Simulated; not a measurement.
**A F vacancy in rocksalt LiF, 63 atoms, charge +1**

All numbers come from an electronic-structure code (PAW, plane waves, no spin–orbit coupling) at the single k point (¼, ¼, ¼) without its symmetry partners. The atoms were relaxed with PBEsol in a fixed cell; other functionals are single points on those atoms unless said otherwise. The valence top and gap of the host come from its small cell on a dense mesh, with the band extrema sought between the mesh points, lined up by the mean potential, PBEsol gap 9.05 eV, HSE06 gap 11.54 eV. The charge correction uses an assumed dielectric constant of 9.0.

Cell: a = 8.015 Å, b = 8.015 Å, c = 8.015 Å, α = 90.00°, β = 90.00°, γ = 90.00°.

Nearest atoms after relaxation, from the placed atom (for vacancies from the middle of the vacant sites): Li at 2.19 Å, Li at 2.19 Å, Li at 2.19 Å, Li at 2.19 Å, Li at 2.19 Å, Li at 2.19 Å, F at 2.76 Å, F at 2.76 Å.

Chemical potentials μ are those of reference phases of the elements at zero temperature by the same functional (the usual solids, diamond for C, grey Sn, and the molecules H2, N2, O2, F2, Cl2, Br2 and S8).

```tsv
functional	E(defect) − E(host) − Σ nμ + q·E_VBM (eV)	monopole (eV)	alignment (eV)	formation energy at E_F = VBM (eV)	moment (μB)	wall time, shared host
PBEsol	0.84	0.28	-0.13	0.99	0 (no spin)	16 s on 7 threads of Neoverse-V2 (relaxation)
```

(1) Estimate the formation energy and moment that HSE06 gives on these atoms.

(2) How does the monopole term follow by hand for this cubic cell?

HSE06 one-electron levels near the gap (the ten most localised at most), from the host's valence top, not corrected for the charge's images:

```tsv
level (eV)	spin	filling	atoms sharing it	element of the atom with most weight
-0.28	both	2.00	26.5	spread
-0.25	both	2.00	15.0	F
-0.24	both	2.00	22.6	spread
-0.24	both	2.00	22.6	spread
-0.19	both	2.00	26.2	spread
-0.19	both	2.00	26.2	spread
-0.09	both	2.00	24.1	spread
-0.09	both	2.00	24.1	spread
-0.08	both	2.00	27.1	spread
9.53	both	0.00	11.7	Li
```

All elements are taken at their own reference at once; growth conditions shift these energies, within the limits that competing phases set.

One k point and a cell of this size can leave errors of several tenths of an eV in such numbers.

Results:

(1) -0.43 eV at E_F = VBM (-0.58 eV before the monopole term 0.28 eV and the alignment -0.13 eV), moment 0 (no spin).

(2) q²·α·e²/(4πε₀)/(2εL) with the Madelung constant α = 2.837 and e²/4πε₀ = 14.40 eV·Å: 1 × 2.837 × 14.40 / (2 × 9.0 × 8.015) = 0.28 eV.
